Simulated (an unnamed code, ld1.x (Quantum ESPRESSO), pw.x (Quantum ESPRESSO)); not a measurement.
# Equation-of-state test of one ultrasoft potential (phosphorus)

* Element: phosphorus (P)
* Generator: ld1.x (Quantum ESPRESSO) 7.5
* Type: ultrasoft
* Functional: PBE
* Relativity: scalar-relativistic
* Frozen core: [Ne]
* Valence charge: 5
* Reference configuration: 3s2 3p2.5 (charge +0.5)
* Partial waves: 3s (bound): rcut 1.35, rcutus 1.75 bohr; 3s channel at -1 Ry: rcut 1.35, rcutus 1.75 bohr; 3p (bound): rcut 1.20, rcutus 1.50 bohr; 3p channel at 0.1 Ry: rcut 1.20, rcutus 1.50 bohr; 3d channel at 0.25 Ry: rcut 1.25, rcutus 1.70 bohr
* Local potential: all-electron potential smoothed inside 1.15 bohr (lloc = -2)
* Core correction: none
* Augmentation charge: PSQ, radius 1.40 bohr

Crystal test: fcc P in pw.x 7.5, no spin, 14³ k-points, Fermi–Dirac smearing 0.01 Ry, cutoffs 40/320 Ry. The reference is all-electron LAPW (unnamed code) with the same functional, mesh and smearing; V0 and B0 come from Birch–Murnaghan fits to the pressures at five volumes. Errors are pseudo minus all-electron; Δ is the rms difference of the E(V) curves that follow from these fits, minima aligned, over ±6 % about the mean V0. Mesh and smearing are coarse, so the numbers serve the comparison and aren't converged zero-temperature values; the lattice is a test structure that the element need not adopt.

```tsv
V (Å³/atom)	P all-electron (GPa)	P pseudo (GPa)
14.029	3.66	4.01
14.398	1.11	1.40
14.767	-1.13	-0.89
15.136	-3.12	-2.93
15.505	-4.89	-4.66
```

All-electron: a0 = 3.878 Å (V0 = 14.58 Å³/atom), B0 = 88.9 GPa.

Pseudopotential: mean pressure error (GPa): +0.26; a0 (Å): 3.881; a0 error (%): +0.09; B0 error (%): +0.8; Δ (meV/atom): 0.9.

At the middle volume, how do free energy and pressure move when the wave cutoff is lowered (ecutrho held at 320 Ry)?

```
cutoff (Ry)  shift of F (meV/atom)  shift of P (GPa)
         18                  +29.9             +0.00
         24                   +8.6             -0.08
         32                   +3.0             -0.02
```

The run at the middle volume (104 k-points, 6 iterations) took about 6.1 s on one core of a shared host (Neoverse-V1, 32 threads, 247 GiB, load 13).
